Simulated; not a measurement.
## A N vacancy in zincblende AlN, 63 atoms, charge +2

All numbers come from an electronic-structure code (PAW, plane waves, no spin–orbit coupling) at the single k point (¼, ¼, ¼) without its symmetry partners. The atoms were relaxed with PBEsol in a fixed cell; other functionals are single points on those atoms unless said otherwise. The valence top and gap of the host come from its small cell on a dense mesh, with the band extrema sought between the mesh points, lined up by the mean potential, PBEsol gap 3.19 eV, HSE06 gap 4.55 eV. The charge correction uses an assumed dielectric constant of 8.5.

Cell: a = 8.755 Å, b = 8.755 Å, c = 8.755 Å, α = 90.00°, β = 90.00°, γ = 90.00°.

Nearest atoms after relaxation, from the placed atom (for vacancies from the middle of the vacant sites): Al at 2.10 Å, Al at 2.11 Å, Al at 2.11 Å, Al at 2.11 Å, N at 3.09 Å, N at 3.09 Å, N at 3.09 Å, N at 3.09 Å.

Chemical potentials μ are those of reference phases of the elements at zero temperature by the same functional (the usual solids, diamond for C, grey Sn, and the molecules H2, N2, O2, F2, Cl2, Br2 and S8).

```
functional  E(defect) − E(host) − Σ nμ + q·E_VBM (eV)  monopole (eV)  alignment (eV)  formation energy at E_F = VBM (eV)  moment (μB)              wall time, shared host
    PBEsol                                       1.52           1.10           -0.41                                2.21          1.0  4.8 s on NVIDIA GB200 (relaxation)
```

(1) Estimate the formation energy and moment that HSE06 gives on these atoms.

(2) How does the monopole term follow by hand for this cubic cell?

HSE06 one-electron levels near the gap (the ten most localised at most), from the host's valence top, not corrected for the charge's images:

```
level (eV)  spin  filling  atoms sharing it  element of the atom with most weight
     -0.19    up     1.00              25.4                                spread
     -0.19    up     1.00              25.4                                spread
     -0.18  down     1.00              25.6                                spread
     -0.18  down     1.00              25.6                                spread
     -0.17    up     1.00              33.8                                spread
     -0.16  down     1.00              34.1                                spread
     -0.07    up     1.00              36.8                                spread
     -0.07    up     1.00              36.8                                spread
      0.93    up     1.00              12.7                                    Al
      2.75  down     0.00              10.5                                    Al
```

All elements are taken at their own reference at once; growth conditions shift these energies, within the limits that competing phases set.

One k point and a cell of this size can leave errors of several tenths of an eV in such numbers.

Results:

(1) 0.71 eV at E_F = VBM (-0.01 eV before the monopole term 1.10 eV and the alignment -0.38 eV), moment 1.0 μB.

(2) q²·α·e²/(4πε₀)/(2εL) with the Madelung constant α = 2.837 and e²/4πε₀ = 14.40 eV·Å: 4 × 2.837 × 14.40 / (2 × 8.5 × 8.755) = 1.10 eV.
